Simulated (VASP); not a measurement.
Write the native input for VASP 6.6.1 that does the following.

```
Task                      : relaxation of the atoms
Functional                : PBE
Dispersion                : D3(BJ)
Potentials or basis       : VASP PAW PBE potentials, release 64 (F, H)
Cutoff                    : 400 eV
k mesh                    : 1 × 1 × 1
Occupations               : gaussian, width 0.01 eV
Spin                      : no spin polarisation
Atoms held fixed (from 0) : [0]
Further INCAR settings    : ALGO = Normal; EDIFF = 1e-06; ISYM = 0; IBRION = 2; EDIFFG = -0.03; NSW = 120
```

The structure of FH lies in POSCAR:

```
HF
1.0
   11.3060747373      0.0000000000      0.0000000000
    0.0000000000     11.8060747373      0.0000000000
    0.0000000000      0.0000000000     12.3060747373
F H
1 1
Selective dynamics
Direct
    0.5035393553      0.4846787687      0.5327510906  F F F
    0.4964606447      0.5237914471      0.4672489094  T T T
```

The input as run:

INCAR

```
SYSTEM = HF
PREC     = Accurate       ! precision mode
ENCUT    = 400            ! plane-wave cutoff, eV
EDIFF    = 1E-6           ! SCF threshold, eV
ISMEAR   = 0              ! smearing method
SIGMA    = 0.01           ! smearing width, eV
LREAL    = .False.        ! projectors in reciprocal space
LASPH    = .True.         ! aspherical terms in the spheres
NELM     = 60             ! most SCF steps
ALGO     = Normal         ! electronic algorithm
ISIF     = 2              ! what is computed and relaxed
LWAVE    = .False.        ! write WAVECAR
LCHARG   = .False.        ! write CHGCAR
GGA      = PE             ! functional
IVDW     = 12             ! dispersion correction
IBRION   = 2              ! ionic algorithm
NSW      = 120            ! ionic steps
EDIFFG   = -0.03          ! ionic threshold
ISYM     = 0
```

KPOINTS

```
Automatic mesh
0
Gamma
  1 1 1
  0 0 0
```

Potentials or basis: VASP PAW PBE potentials, release 64 (F, H).

Launch:

```bash
$ cat potpaw_PBE.64/F/POTCAR potpaw_PBE.64/H/POTCAR > POTCAR
$ mpirun -np 1 vasp_gam > vasp.out
```

It gave:

The energy gained by relaxing is 0.4 meV/atom. The ionic steps are 3. The gap between the frontier levels is 8.52 eV and the dispersion energy per atom is -0.002 eV.

Wall time 3.8 min on 1 thread of AMD EPYC 7R43 64-Core Processor (Zen 3), with other jobs on the host, peak memory 0.96 GiB.
